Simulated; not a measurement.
What DFT gives for BiPt

```
Bi Pt
1.0
     2.90057    4.86405   -0.01094
    -2.88013    4.85225   -0.00915
    -0.00148   -0.00960    4.68626
Bi Pt
3 3
Cartesian
  0.1464 4.8823 4.5949
  -1.4408 7.1617 0.1963
  1.2608 7.3291 0.1126
  0.0624 9.5976 4.3149
  -0.1277 3.2658 2.3131
  0.1519 6.5466 2.2759
```

Level: PBE, spin-orbit coupling; 420 eV; 4×4×4 (shifted by 0, 0.5, 0.5 steps) mesh; cold occupations (width 0.015 eV); the program, fixed geometry.

The state carries no moments; the state need not be the lowest.

**Electronic structure.** It is a metal, with about 3.5 states/eV a cell as the mean within 0.25 eV of the Fermi level, mostly Pt d (38 %), Bi p (32 %) and Pt s (16 %).
**Charges.** Bader charges in e: Bi +0.52 to +0.59, Pt -0.59 to -0.53. In the mean Bi gives up most and Pt takes most.
**Forces.** The largest is on Bi3: 5.62 eV/Å, components (4.88, 2.58, -1.05). It makes 133° with the line to a nearest neighbour, Pt6 at 2.55 Å.
**Stress.** The pressure is 27.4 GPa (compression positive), so with the atoms held at these fractions the cell would first expand; the forces are large, so a full relaxation may end otherwise. The principal stresses 12.0, 34.5, 35.8 GPa differ, so its shape would change too.
**Formation energy.** 1.16 eV an atom against the elements' usual phases (free molecules for gases, crystals otherwise, with no correction for O₂ or N₂), so at this geometry it isn't bound against them. Relaxing would lower it.

Origin: a known structure type with other elements, at an estimated volume, so it need not be a known compound. Caveats: the k mesh is coarse if the cell is a metal; atoms or cell far from equilibrium.

The run behind this (6 atoms in its input) took 1.8 min of wall time on 2 threads (processor not recorded). The program was a development build.
